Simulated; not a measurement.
# CsSi, before and after

A trial structure of CsSi was built thus: close-packed layers stacked AB (P-6m2, No. 187) (elements of the layers in order: Cs Si). The dimensions are guesses.

start:

Space group P-6m2 (No. 187). a = 5.270 Å, b = 5.270 Å, c = 5.925 Å, α = 90.00°, β = 90.00°, γ = 120.00°
```csv
atom,site,symmetry,x,y,z
Cs,1a,-6m2,0.0000,0.0000,0.0000
Si,1d,-6m2,0.3333,0.6667,0.5000
```

These are results of an electronic-structure code, DFT PBE, scalar-relativistic, plane waves, PAW, not measurements. Cutoff 420 eV, Gaussian smearing, Γ-centred meshes. Cell and atoms relax on a converged mesh. In metals the finer mesh still leaves noise of several meV/atom or more. The steps can't lower the symmetry of their start. No spin polarisation.

end:

Space group P-6m2 (No. 187). a = 3.618 Å, b = 3.618 Å, c = 6.124 Å, α = 90.00°, β = 90.00°, γ = 120.00°
| atom | site | symmetry | x | y | z |
| --- | --- | --- | --- | --- | --- |
| Cs | 1a | -6m2 | 0.0000 | 0.0000 | 0.0000 |
| Si | 1d | -6m2 | 0.3333 | 0.6667 | 0.5000 |

The symmetry stays P-6m2 (No. 187). The volume per atom shrinks by 51.3 %, from 71.2 to 34.7 Å³. The shortest distance goes from 4.25 Å (Cs–Si) to 3.62 Å (Cs–Cs and Si–Si). The ratio c/a of the conventional cell changes by a factor of 1.51. The energy falls by about 0.39 eV/atom (the start's value is from the coarse mesh).

For CsSi, the volume per atom is 34.70 Å³, the density is 3.85 g/cm³ and the energy over the elements is +0.97 eV/atom. The gap on the 18×18×10 mesh of the 2-atom cell is 0 eV (a metal).

The zero of energy is the elements' standard structures at the same level; no fitted shifts are applied. The separate elements lie lower, so it is unstable against them.

The last run used Gaussian smearing of 0.10 eV. The cell is a metal run without spin; a magnetic state may lie lower. A structure relaxed within its symmetry needn't be a true minimum. In all, the 3 runs took 4.5 min on 1 thread of Arm Neoverse V2, with other jobs on the host.
